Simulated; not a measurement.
Theory: DFT PBE, scalar-relativistic, plane waves, PAW. Settings: cutoff 420 eV, Γ-centred meshes spaced at most about 0.3 Å⁻¹, and about 0.25 Å⁻¹ or finer for metals (2π included), Gaussian smearing. No spin polarisation.

These are static total energies at zero pressure.

Compare these two cells of Ge8Mo3W, each relaxed at this level.

A.

Space group P4/mmm (No. 123). a = 4.721 Å, b = 4.721 Å, c = 8.287 Å, α = 90.00°, β = 90.00°, γ = 90.00°
```csv
atom,site,symmetry,x,y,z
Ge,2g,4mm,0.0000,0.0000,0.3382
Ge,4i,2mm.,0.0000,0.5000,0.8377
Ge,2h,4mm,0.5000,0.5000,0.3386
Mo,1a,4/mmm,0.0000,0.0000,0.0000
Mo,2e,mmm.,0.0000,0.5000,0.5000
W,1c,4/mmm,0.5000,0.5000,0.0000
```

B.

Space group Cmmm (No. 65). a = 4.721 Å, b = 8.286 Å, c = 9.443 Å, α = 90.00°, β = 90.00°, γ = 90.00°
```
atom  site  symmetry       x       y       z
  Ge    4i       m2m  0.0000  0.3383  0.0000
  Ge    8n       m..  0.5000  0.3380  0.7504
  Ge    4j       m2m  0.0000  0.3381  0.5000
  Mo    2a       mmm  0.0000  0.0000  0.0000
  Mo    4l       mm2  0.5000  0.0000  0.7503
   W    2d       mmm  0.0000  0.0000  0.5000
```

Question: Which arrangement of the elements on these sites is preferred, and by what margin?

Answer: They are level within the accuracy (under 1 meV/atom apart). The two share one framework of sites and differ in which element sits where. A has space group P4/mmm (No. 123), 15.4 Å³/atom and no gap on its mesh; B has space group Cmmm (No. 65), 15.4 Å³/atom and no gap. Counting Ge atoms around Mo and W (those within 1.25 times the shortest such distance or 1.15 times the sum of covalent radii), A and B both have Mo 10, W 10. Both come from invented guesses.

For metals, differences of a few meV/atom aren't resolved. Spin–orbit coupling, which can matter for W, is left out. Cells relaxed within their symmetry can be saddle points.
